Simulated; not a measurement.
**Two states of TlNiF3**

```
CELL_PARAMETERS angstrom
0.00000 3.99885 3.99885
3.99885 0.00000 3.99885
3.99885 3.99885 0.00000
ATOMIC_POSITIONS crystal
Ni 0.00000 0.00000 0.00000
Ni 0.50000 0.50000 0.50000
F 0.75000 0.25000 0.25000
F 0.25000 0.75000 0.75000
F 0.25000 0.75000 0.25000
F 0.75000 0.25000 0.75000
F 0.25000 0.25000 0.75000
F 0.75000 0.75000 0.25000
Tl 0.25000 0.25000 0.25000
Tl 0.75000 0.75000 0.75000
```

Single point with PBE. Cutoff 420 eV, PAW datasets, 5×5×5 Γ-centred k mesh, fermi-dirac filling (width 0.1 eV).

State A: Ni1 down, Ni2 up (collinear spin). State B: Ni1 up, Ni2 up (collinear spin).

Which state is lower, and how do they differ?

State A is lower by 42.6 meV an atom at zero smearing; in free energy at this smearing B lies +42.0 meV an atom from A.

```csv
state,free energy (meV/atom),largest moment in a small sphere (μB),net moment (μB/cell),gap on mesh (eV),pressure (GPa),largest force (eV/Å)
A,0.0,1.54,0.00,1.44,10.4,0.00
B,42.0,1.68,3.99,0.69,11.7,0.00
```

Origin: a known structure type with other elements, at an estimated volume, so it need not be a known compound. Caveats: no spin-orbit coupling, which can shift this gap by tenths of an eV; atoms or cell far from equilibrium; gaps of Fe, Co and Ni magnets come out low on these datasets; an odd or shifted mesh can miss the band edges, so this level's true gap may be smaller.

Cost: of two timed runs behind this (inputs of 10 atoms), the shorter took 41 s of wall time and the longer 3.5 min, on 2 threads (processor not recorded). The program was a development build.
